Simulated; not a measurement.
# Mg on Au(110): change of the work function, part 2 of 5

Aim: the work function of Au(110) at several coverages of Mg (hollow site), and the dipole that each adsorbate carries.

Plane-wave DFT, PBE-D3(BJ), built-in PAW (the session's first sound run).

So far, work function, upper face (eV): step 2 (the clean slab) 4.99.

### 3. Adsorbate added, k-mesh 4×5×1, coverage 0.25 ML

System of this step: Mg/Au(110). The cell holds 21 atoms: 20 Au and 1 Mg. Its edges and angles: a = 8.160 Å, b = 5.770 Å, c = 25.318 Å, α = 90.0°, β = 90.0°, γ = 90.0°. Vacuum lies along c.

The clean slab as it ended is repeated in the plane and the adsorbate is set on one face; the cell's size fixes the coverage, and the k-mesh shrinks with it to keep the sampling density about even. Adsorbate and upper layers relax, since the dipole depends on the height.

input.yaml reads:

```yaml
crystal:
  lattice:
    - [8.16, 0.0, 0.0]
    - [0.0, 5.7699913344, 0.0]
    - [0.0, 0.0, 25.3182457616]
  atoms:
    - { symbol: Au, position: [0.0, 0.0, 0.3554748652] }
    - { symbol: Au, position: [0.25, 0.25, 0.4124495011] }
    - { symbol: Au, position: [0.0, 0.0, 0.4712673519] }
    - { symbol: Au, position: [0.25, 0.25, 0.5323724062] }
    - { symbol: Au, position: [0.0, 0.0, 0.5857157661] }
    - { symbol: Au, position: [0.0, 0.5, 0.3554748652] }
    - { symbol: Au, position: [0.25, 0.75, 0.4124495011] }
    - { symbol: Au, position: [0.0, 0.5, 0.4712673519] }
    - { symbol: Au, position: [0.25, 0.75, 0.5323724062] }
    - { symbol: Au, position: [0.0, 0.5, 0.5857157661] }
    - { symbol: Au, position: [0.5, 0.0, 0.3554748652] }
    - { symbol: Au, position: [0.75, 0.25, 0.4124495011] }
    - { symbol: Au, position: [0.5, 0.0, 0.4712673519] }
    - { symbol: Au, position: [0.75, 0.25, 0.5323724062] }
    - { symbol: Au, position: [0.5, 0.0, 0.5857157661] }
    - { symbol: Au, position: [0.5, 0.5, 0.3554748652] }
    - { symbol: Au, position: [0.75, 0.75, 0.4124495011] }
    - { symbol: Au, position: [0.5, 0.5, 0.4712673519] }
    - { symbol: Au, position: [0.75, 0.75, 0.5323724062] }
    - { symbol: Au, position: [0.5, 0.5, 0.5857157661] }
    - { symbol: Mg, position: [0.25, 0.25, 0.6445251348] }
kpoints:
  mp_grid: { grid: [4, 5, 1] }
hamiltonian:
  xc: pbe
  dispersion: d3bj
scf:
  occupations: { method: fermi_dirac, width: 0.1 }
  convergence: { dr2_threshold: 1.0e-08 }
efield:
  axis: 3
  dipole_correction: true
  ramp_position: 0.97
  ramp_width: 0.06
relax:
  f_tol: 0.02
  max_steps: 60
  constraints: [{ sites: [0, 1, 5, 6, 10, 11, 15, 16] }]
output:
  bader: true
  dos: { projected: true, e_range: [-8, 4] }
  write_potential: true
  write_density: true
  volumetric_format: npy
  elf: true
```

Command:

```
$ dft run input.yaml --threads 4 --pin off --max-ram 12288MiB --backend cpu --events-out ev --progress --plain --runs-dir out
```

Numbers of over 12 decimals in the logs are rounded to 6 here.

The program printed:

```text
[...]
Crystal: 21 atoms, lattice volume = 1192.062 Å³
Basis set: ecut = 420 eV, 23313 PW (Γ), exchange–correlation on 120×80×360 points (8 copies of the dense FFT grid, shifted against one another)
Bands: 234, of which v1, the nominal top of the filled ones, is band 195 counted from 1 (194 counted from 0)
Symmetry: 4 space group operations
[...]
k-points: 9 of 20
[...]
SCF iter   1: F=—  HF=-264915.025947 eV  |F-HF|=—  |Δ(HF+E_count)|=         —  Δρ=2.03e-3  dr2=7.91e-1  ethr=1.77e-3  p=0.233 e·Å  D=3.54e-2 V/Å  ΔV_dip=-0.90 eV  dr2_dipole=2.31e-1  V_vac-E_F(+/−)=3.61/4.51 eV  ⟨swp⟩=8.8  Hψ=9137  notcnv=0  defer=133
[...]
SCF iter  10: F=-264915.023606 eV  HF=-264915.023606 eV  |F-HF|=1.72e-8  |Δ(HF+E_count)|=   4.71e-8  Δρ=4.16e-7  dr2=4.24e-9  ethr=2.56e-12  p=0.315 e·Å  D=4.79e-2 V/Å  ΔV_dip=-1.21 eV  dr2_dipole=6.03e-11  V_vac-E_F(+/−)=3.71/4.92 eV  ⟨swp⟩=20.6  Hψ=17455  notcnv=0
SCF 1 converged in 10 iterations: F = -264915.023606 eV  dr2 = 4.24e-9
[...]
relax step   1: F+E_penalty+E_count = -264915.02360603 eV  Δ(F+E_penalty+E_count) = +0.000e0 eV  max|allowed force component| = 9.372e-1 eV/Å  Δτ_max = 0.0000 Å  (10 SCF iters, accepted)
[...]
SCF iter   1: F=—  HF=-264915.274911 eV  |F-HF|=—  |Δ(HF+E_count)|=         —  Δρ=2.30e-3  dr2=8.63e-2  ethr=1.12e-5  p=0.315 e·Å  D=4.79e-2 V/Å  ΔV_dip=-1.21 eV  dr2_dipole=1.49e-2  V_vac-E_F(+/−)=3.73/4.94 eV  ⟨swp⟩=2.0  Hψ=8001  notcnv=0  defer=179
[...]
eigensolver tolerance schedule calibrated: the retry pair's looser diagonalisation under-reported the residual by θ = 0.49 (0.20/decade); ethr = c·dr2/N_el runs at the constant in force after the calibration composes with the one it found (an armed cap, an earlier calibration), c = 2.4e-2
[...]
SCF iter   2: F=—  HF=-264915.279831 eV  |F-HF|=—  |Δ(HF+E_count)|=   4.92e-3  Δρ=1.44e-3  dr2=6.90e-2  ethr=5.40e-6  p=0.299 e·Å  D=4.53e-2 V/Å  ΔV_dip=-1.15 eV  dr2_dipole=4.71e-3  V_vac-E_F(+/−)=3.77/4.92 eV  ⟨swp⟩=3.0  Hψ=4706  notcnv=0  defer=179
[...]
SCF iter   9: F=-264915.262108 eV  HF=-264915.262108 eV  |F-HF|=1.97e-8  |Δ(HF+E_count)|=   2.05e-7  Δρ=6.63e-7  dr2=8.42e-9  ethr=1.00e-12  p=0.278 e·Å  D=4.22e-2 V/Å  ΔV_dip=-1.07 eV  dr2_dipole=5.46e-11  V_vac-E_F(+/−)=3.84/4.91 eV  ⟨swp⟩=14.6  Hψ=16771  notcnv=0
SCF 2 converged in 9 iterations: F = -264915.262108 eV  dr2 = 8.42e-9
[...]
relax step   2: F+E_penalty+E_count = -264915.26210795 eV  Δ(F+E_penalty+E_count) = -2.385e-1 eV  max|allowed force component| = 4.008e-1 eV/Å  Δτ_max = 0.1974 Å  (9 SCF iters, accepted)
SCF iter   1: F=—  HF=-264915.291683 eV  |F-HF|=—  |Δ(HF+E_count)|=         —  Δρ=1.56e-3  dr2=3.12e-2  ethr=1.15e-4  p=0.278 e·Å  D=4.22e-2 V/Å  ΔV_dip=-1.07 eV  dr2_dipole=5.50e-4  V_vac-E_F(+/−)=3.85/4.91 eV  ⟨swp⟩=5.8  Hψ=6849  notcnv=0  defer=181
[...]
SCF iter   9: F=-264915.287267 eV  HF=-264915.287267 eV  |F-HF|=3.15e-8  |Δ(HF+E_count)|=   1.47e-7  Δρ=5.87e-7  dr2=5.33e-9  ethr=2.56e-12  p=0.244 e·Å  D=3.70e-2 V/Å  ΔV_dip=-0.94 eV  dr2_dipole=9.24e-11  V_vac-E_F(+/−)=3.97/4.90 eV  ⟨swp⟩=14.6  Hψ=15993  notcnv=0
SCF 3 converged in 9 iterations: F = -264915.287267 eV  dr2 = 5.33e-9
relax step   3: F+E_penalty+E_count = -264915.28726718 eV  Δ(F+E_penalty+E_count) = -2.516e-2 eV  max|allowed force component| = 2.627e-1 eV/Å  Δτ_max = 0.1677 Å  (9 SCF iters, accepted)
[...]
relax step   4: F+E_penalty+E_count = -264915.29534101 eV  Δ(F+E_penalty+E_count) = -8.074e-3 eV  max|allowed force component| = 3.396e-2 eV/Å  Δτ_max = 0.0543 Å  (8 SCF iters, accepted)
SCF iter   1: F=—  HF=-264915.296882 eV  |F-HF|=—  |Δ(HF+E_count)|=         —  Δρ=2.64e-4  dr2=8.76e-4  ethr=1.41e-6  p=0.252 e·Å  D=3.82e-2 V/Å  ΔV_dip=-0.97 eV  dr2_dipole=6.64e-5  V_vac-E_F(+/−)=3.93/4.90 eV  ⟨swp⟩=3.1  Hψ=4887  notcnv=0  defer=190
[...]
SCF iter   7: F=-264915.295962 eV  HF=-264915.295962 eV  |F-HF|=1.34e-8  |Δ(HF+E_count)|=   6.84e-8  Δρ=4.12e-7  dr2=7.01e-9  ethr=2.56e-12  p=0.253 e·Å  D=3.84e-2 V/Å  ΔV_dip=-0.97 eV  dr2_dipole=1.57e-9  V_vac-E_F(+/−)=3.93/4.90 eV  ⟨swp⟩=13.2  Hψ=15006  notcnv=0
SCF 5 converged in 7 iterations: F = -264915.295962 eV  dr2 = 7.01e-9
relax step   5: F+E_penalty+E_count = -264915.29596242 eV  Δ(F+E_penalty+E_count) = -6.214e-4 eV  max|allowed force component| = 8.723e-3 eV/Å  Δτ_max = 0.0105 Å  (7 SCF iters, accepted)
NSCF: frozen V_eff on 9 k-points
[...]
SCF converged after 7 iterations
Free energy (F): -264915.295962 eV
[...]
Internal energy: -264915.005663 eV  (E = F + TS)
E sigma→0 (E₀):  -264915.150813 eV
Entropy (-TS):   -0.290300 eV (-13.824 meV/atom)
Fermi energy:    2.893658 eV
Dipole field:    D = 0.038371 V/Å  (p = 0.252776 e·Å, saw-weighted, corrected)
Work function:   Φ+ = 3.9307 eV   Φ− = 4.9022 eV
[...]
--- Forces (eV/Å), atoms counted from 1 ---
  atom   1  Au     0.01418826    -0.01863060     0.29920649
  atom   2  Au     0.00000000    -0.00000000    -0.42915815
  atom   3  Au     0.00031254    -0.00019103    -0.00231052
  atom   4  Au    -0.00000000    -0.00000000     0.00256529
  atom   5  Au    -0.00145046     0.00228006     0.00357963
  atom   6  Au     0.01418826     0.01863060     0.29920649
  atom   7  Au     0.00000000    -0.00000000    -0.22882500
  atom   8  Au     0.00031254     0.00019103    -0.00231052
  atom   9  Au    -0.00000000     0.00000000     0.00004675
  atom  10  Au    -0.00145046    -0.00228006     0.00357963
  atom  11  Au    -0.01418826    -0.01863060     0.29920649
  atom  12  Au     0.00000000     0.00000000    -0.25974622
  atom  13  Au    -0.00031254    -0.00019103    -0.00231052
  atom  14  Au    -0.00000000     0.00000000     0.00872266
  atom  15  Au     0.00145046     0.00228006     0.00357963
  atom  16  Au    -0.01418826     0.01863060     0.29920649
  atom  17  Au     0.00000000     0.00000000    -0.30048747
  atom  18  Au    -0.00031254     0.00019103    -0.00231052
  atom  19  Au    -0.00000000     0.00000000     0.00568852
  atom  20  Au     0.00145046    -0.00228006     0.00357963
  atom  21  Mg     0.00000000     0.00000000    -0.00069429
  max |Σ_I F_I| component: 1.45e-5 eV/Å
--- Band table (eV; the first three rows and the last of 9) ---
  k-point 0: bands = [... 191 lower, 2.4777, 2.8035, 2.8237, 2.9132, 2.9442, 3.3103, 3.3270, 3.5003, ... 35 higher]
  k-point 1: bands = [... 191 lower, 1.5535, 1.9480, 2.3157, 2.5966, 2.8225, 3.1085, 3.1295, 3.4665, ... 35 higher]
  k-point 2: bands = [... 191 lower, 1.5234, 1.8052, 2.0234, 2.0432, 2.6536, 2.6761, 3.4228, 3.4788, ... 35 higher]
  k-point 8: bands = [... 191 lower, 1.3842, 2.0602, 2.2309, 2.8946, 3.0532, 3.7847, 3.7907, 3.9344, ... 35 higher]
--- Relaxed structure (5 steps of the walk, 5 accepted, 0 SCFs on fresh bases) ---
  F+E_penalty+E_count = -264915.29596242 eV   max|allowed force component| = 8.723e-3 eV/Å
  atoms:
    - { symbol: Au, position: [0.0, 0.0, 0.355475] }
    - { symbol: Au, position: [0.25, 0.250000, 0.412450] }
    - { symbol: Au, position: [-0.00325958, -0.00269315, 0.471918] }
    - { symbol: Au, position: [0.25, 0.250000, 0.525470] }
    - { symbol: Au, position: [-0.00031043, 0.000753211, 0.589273] }
    - { symbol: Au, position: [0.0, 0.500000, 0.355475] }
    - { symbol: Au, position: [0.25, 0.750000, 0.412450] }
    - { symbol: Au, position: [-0.00325958, 0.502693, 0.471918] }
    - { symbol: Au, position: [0.25, 0.750000, 0.532863] }
    - { symbol: Au, position: [-0.00031043, 0.499247, 0.589273] }
    - { symbol: Au, position: [0.5, 0.0, 0.355475] }
    - { symbol: Au, position: [0.750000, 0.250000, 0.412450] }
    - { symbol: Au, position: [0.503260, -0.00269315, 0.471918] }
    - { symbol: Au, position: [0.750000, 0.250000, 0.532734] }
    - { symbol: Au, position: [0.500310, 0.000753211, 0.589273] }
    - { symbol: Au, position: [0.5, 0.500000, 0.355475] }
    - { symbol: Au, position: [0.750000, 0.750000, 0.412450] }
    - { symbol: Au, position: [0.503260, 0.502693, 0.471918] }
    - { symbol: Au, position: [0.750000, 0.750000, 0.534268] }
    - { symbol: Au, position: [0.500310, 0.499247, 0.589273] }
    - { symbol: Mg, position: [0.25, 0.250000, 0.632022] }
--- Bader charges: 21 sites ---
  site symbol  charge [e]  shift [e]
     0     Au     -0.0371     0.0000
     1     Au      0.0146     0.0000
     2     Au      0.0248     0.0000
     3     Au     -0.1022     0.0001
     4     Au     -0.3230     0.0001
     5     Au     -0.0371     0.0000
     6     Au      0.0174     0.0000
     7     Au      0.0248     0.0000
     8     Au      0.0130     0.0000
     9     Au     -0.3230     0.0001
    10     Au     -0.0371     0.0000
    11     Au      0.0190     0.0000
    12     Au      0.0248     0.0000
    13     Au     -0.0069     0.0000
    14     Au     -0.3230     0.0001
    15     Au     -0.0371     0.0000
    16     Au      0.0178     0.0000
    17     Au      0.0248     0.0000
    18     Au     -0.0343     0.0000
    19     Au     -0.3230     0.0001
    20     Mg      1.4030     0.0005
  estimated error of the sums over rays = 3.3e-4 e
```

It took 9.1 min on 4 threads of Intel Xeon Platinum 8259CL at 2.50GHz (Skylake/Cascade Lake), shared host; peak memory 6.3 GiB.

Relaxation path:

| step | energy less that of the first step (eV) | largest force component (eV/Å) |
| --- | --- | --- |
| 1 | 0.0000 | 0.9372 |
| 2 | -0.2385 | 0.4008 |
| 3 | -0.2637 | 0.2627 |
| 4 | -0.2717 | 0.0340 |
| 5 | -0.2724 | 0.0087 |

The run keeps the 4 symmetry operations that it works with, so distortions that break them were not tested.

The atoms that moved most (Å):

| atom | dx | dy | dz | length |
| --- | --- | --- | --- | --- |
| Mg21 | 0.000 | 0.000 | -0.317 | 0.317 |
| Au4 | 0.000 | 0.000 | -0.175 | 0.175 |
| Au20 | 0.003 | -0.004 | 0.090 | 0.090 |
| Au15 | 0.003 | 0.004 | 0.090 | 0.090 |
| Au5 | -0.003 | 0.004 | 0.090 | 0.090 |
| Au10 | -0.003 | -0.004 | 0.090 | 0.090 |
| Au19 | 0.000 | 0.000 | 0.048 | 0.048 |
| Au18 | 0.027 | 0.016 | 0.016 | 0.035 |

Final coordinates:

```
Au Mg
1.0
     8.16000    0.00000    0.00000
     0.00000    5.76999    0.00000
     0.00000    0.00000   25.31825
Au Mg
20 1
Direct
  0.00000 0.00000 0.35547
  0.25000 0.25000 0.41245
  0.99674 0.99731 0.47192
  0.25000 0.25000 0.52547
  0.99969 0.00075 0.58927
  0.00000 0.50000 0.35547
  0.25000 0.75000 0.41245
  0.99674 0.50269 0.47192
  0.25000 0.75000 0.53286
  0.99969 0.49925 0.58927
  0.50000 0.00000 0.35547
  0.75000 0.25000 0.41245
  0.50326 0.99731 0.47192
  0.75000 0.25000 0.53273
  0.50031 0.00075 0.58927
  0.50000 0.50000 0.35547
  0.75000 0.75000 0.41245
  0.50326 0.50269 0.47192
  0.75000 0.75000 0.53427
  0.50031 0.49925 0.58927
  0.25000 0.25000 0.63202
```

This step gave:

```yaml
energy_at_zero_smearing: -264915.1508 eV
work_function_upper_face: 3.931 eV
work_function_lower_face: 4.902 eV
dipole_along_the_normal: 0.2528 e·Å
step_between_the_vacuum_levels: -0.9715 eV
```

Running mean over 1.442 Å of the planar mean; the ramp of the sawtooth is left out. Electron's electrostatic potential energy less the Fermi level against z:

| z (Å) | electron's electrostatic potential energy less the Fermi level (eV) |
| --- | --- |
| 3.5 | 4.90 |
| 4.0 | 4.90 |
| 4.5 | 4.90 |
| 5.0 | 4.90 |
| 5.5 | 4.90 |
| 6.0 | 4.88 |
| 6.5 | 4.83 |
| 7.0 | 4.63 |
| 7.5 | 3.72 |
| 8.0 | 0.632 |
| 8.5 | -3.78 |
| 9.0 | -7.12 |
| 9.5 | -8.15 |
| 10.0 | -8.39 |
| 10.5 | -8.32 |
| 11.0 | -8.13 |
| 11.5 | -8.17 |
| 12.0 | -8.31 |
| 12.5 | -8.18 |
| 13.0 | -8.16 |
| 13.5 | -8.30 |
| 14.0 | -8.37 |
| 14.5 | -8.34 |
| 15.0 | -7.63 |
| 15.5 | -4.91 |
| 16.0 | -1.06 |
| 16.5 | 1.81 |
| 17.0 | 3.15 |
| 17.5 | 3.68 |
| 18.0 | 3.85 |
| 18.5 | 3.90 |
| 19.0 | 3.92 |
| 19.5 | 3.93 |
| 20.0 | 3.93 |
| 20.5 | 3.93 |
| 21.0 | 3.93 |
| 21.5 | 3.93 |
| 22.0 | 3.93 |

The density of states has structure finer than the step of the table below, so its rows give means over 0.25 eV, whole bins alone (the curve runs from -8 to 1.98 eV). Peaks (eV: height): -4.930: 66.8, -4.120: 79.3, -3.940: 75.5, -3.160: 66.4, -2.710: 64.6, -2.470: 71.8, -2.290: 75.8.

The density of states by energy, zero at the Fermi level; means over each step:

| energy (eV) | density of states (states/eV a cell) |
| --- | --- |
| -7.75 | 1.89 |
| -7.50 | 2.24 |
| -7.25 | 4.80 |
| -7.00 | 8.63 |
| -6.75 | 7.76 |
| -6.50 | 20.2 |
| -6.25 | 25.1 |
| -6.00 | 30.9 |
| -5.75 | 34.3 |
| -5.50 | 28.3 |
| -5.25 | 26.6 |
| -5.00 | 45.0 |
| -4.75 | 45.6 |
| -4.50 | 39.6 |
| -4.25 | 46.1 |
| -4.00 | 57.0 |
| -3.75 | 39.7 |
| -3.50 | 40.6 |
| -3.25 | 49.1 |
| -3.00 | 44.7 |
| -2.75 | 53.3 |
| -2.50 | 49.8 |
| -2.25 | 59.0 |
| -2.00 | 49.2 |
| -1.75 | 24.2 |
| -1.50 | 10.8 |
| -1.25 | 5.54 |
| -1.00 | 4.63 |
| -0.75 | 8.40 |
| -0.50 | 4.83 |
| -0.25 | 4.94 |
| 0.00 | 10.7 |
| 0.25 | 7.89 |
| 0.50 | 6.95 |
| 0.75 | 7.54 |
| 1.00 | 6.58 |
| 1.25 | 6.16 |
| 1.50 | 6.53 |
| 1.75 | 7.90 |

Projected DOS per atom over height of the atomic layer and energy from the Fermi level. Layers: Au4 Au4 Au4 Au4 Au4 Mg from below.

Ten even steps from '_' (0.02 states/eV) to '@' (3.77 states/eV), each cell a mean:
```
____________
____________
____________
____________
______..____
____________
____________
......__..__
##++++--::__
@@++++****__
##++==**##__
%%==++==%%__
**======##__
##**##++%%__
==**++++++__
--**==**++__
::====++::__
..==**++::__
__--==--..__
__......____
____________
____________
```
Columns: height of the atomic layer (Å) from 9 to 16.0 (not evenly spaced); rows upwards: energy from the Fermi level (eV) from -7.96 to 1.95.

Valence density in the ca plane at fractional y = 0.250, with atoms of Au and Mg within 0.2 Å of it. It is the smooth field of the valence electrons, not physical close to the nuclei.

Ten steps, logarithmic in the rise over the least value, from '0' (0 e/Å³) to '9' (19 e/Å³), each cell a mean:
```
00111111011111110111111100000000000000000000
00011111111111111111111000000000000000000000
00001123332111123322110000000000000000000000
00000135664211246653100000000000000000000000
00000257886311368874200000000000000000000000
00000258986311478975200000000000000000000000
00000146775211367764100000000000000000000000
00001124543111234532100000000000000000000000
00011112221111112211110000000000000000000000
00011111111111111111111000000000000000000000
00111111001111110011111100000000000000000000
00111111011111110011111100000000000000000000
00011111111111111111111100000000000000000000
00001122332111233321111110000000000000000000
00000135664212356642111442000000000000000000
00000257886322578863115996100000000000000000
00000258986322589863115996100000000000000000
00000146775212478752113774000000000000000000
00001124543111245431111221000000000000000000
00011112221111122211111100000000000000000000
00011111111111111111111100000000000000000000
00111111001111110011121100000000000000000000
```
Columns run along c (16.0 Å, from fractional 0.29 to 0.93 of the cell), rows up along a (8.2 Å). Atoms in or near the plane, at fractional coordinates: Au at (0.41, 0.25), Au at (0.53, 0.25), Au at (0.41, 0.75), Au at (0.53, 0.75), Mg at (0.63, 0.25).

Electrostatic potential energy in the ca plane at fractional y = 0.250, with atoms of Au and Mg within 0.2 Å of it. With pseudopotentials it is smooth inside the atoms' cores, unlike the true potential.

Ten even steps from '0' (-46 eV) to '9' (8 eV), each cell a mean:
```
99999999999999999999999999999999999999999999
99999999999999999999999999999999999999999999
99999987678999987689999999999999999999999999
99999973125899841137999999999999999999999999
99999840001799610005899999999999999999999999
99999830001798610004899999999999999999999999
99999851003899720016999999999999999999999999
99999986457999874468999999999999999999999999
99999998889999998899999999999999999999999999
99999999999999999999999999999999999999999999
99999999999999999999999999999999999999999999
99999999999999999999999999999999999999999999
99999999999999999999999999999999999999999999
99999987778999877789998888899999999999999999
99999973125898631258987446889999999999999999
99999840001788300027873002789999999999999999
99999830001787300027872002689999999999999999
99999851003898510047885114789999999999999999
99999986457899854578988767899999999999999999
99999998889999988899999889999999999999999999
99999999999999999999999999999999999999999999
99999999999999999999999999999999999999999999
```
Columns run along c (16.0 Å, from fractional 0.29 to 0.93 of the cell; values clipped at the 3rd and 97th percentile), rows up along a (8.2 Å). Atoms in or near the plane, at fractional coordinates: Au at (0.41, 0.25), Au at (0.53, 0.25), Au at (0.41, 0.75), Au at (0.53, 0.75), Mg at (0.63, 0.25).

ELF in the ca plane at fractional y = 0.250, with atoms of Au and Mg within 0.2 Å of it. It is the smooth field of the valence electrons, not physical close to the nuclei.

Ten even steps from '0' (0.00) to '9' (0.72), each cell a mean:
```
12233221112222221122333322210000000000000000
11222222222222222222232221100000000000000000
01122233443222234433222211000000000000000000
00112346765322357764321100000000000000000000
00012367987422478975321000000000000000000000
00012468997422579986321000000000000000000000
00112357876322467875321000000000000000000000
01122334654222345643222110000000000000000000
01222222332222223322222211100000000000000000
11223222122222221122333222110000000000000000
12233221112222211112333333211000000000000000
12233221112222221112333444432100000000000000
11222222222222222222334555543210000000000000
01122233443222344432343212355321000000000000
00112346775323467653321331035421000000000000
00012367987423689864313554115531000000000000
00012368997423689875314445114531000000000000
00112357876323578764312453025431000000000000
01122335654222356543331111245421000000000000
01222223332222233322344434554210000000000000
11223222112222221122334455543110000000000000
12233221111222211112333333321100000000000000
```
Columns run along c (16.0 Å, from fractional 0.29 to 0.93 of the cell), rows up along a (8.2 Å). Atoms in or near the plane, at fractional coordinates: Au at (0.41, 0.25), Au at (0.53, 0.25), Au at (0.41, 0.75), Au at (0.53, 0.75), Mg at (0.63, 0.25).

The relaxation took 5 steps and lowered the energy by 0.27 eV; the largest force on the free atoms ends at 0.0087 eV/Å.

By hand: a sheet of dipoles makes a step −p/(ε₀A) in the electron's potential. With e/ε₀ = 180.95 V·Å, p = 0.2528 e·Å and A = 47.08 Å², that is −180.95 × (0.2528) / 47.08 = -0.971 eV, and the two vacuum levels of the run differ by -0.971 eV.

The covered face has 3.93 eV, -1.06 eV against the clean one; the bare back face has moved by -0.10 eV, a measure of how thin the slab is.

(Continued in part 3 of 5.)

[Logs are printed without paths, hosts, clocks, repeated set-up lines and the standing remarks that a program may print on its own settings, such as how far it seeks lower states.]

[Hosts, paths, dates, database ids (printed as entryN), source tags and the programs' standing remarks are cut or masked in the printed files.]

[Maps of the electrostatic potential energy from the program leave out the sawtooth potential of an applied field or a dipole correction, so their vacuum need not be flat; planar profiles and work functions include it.]
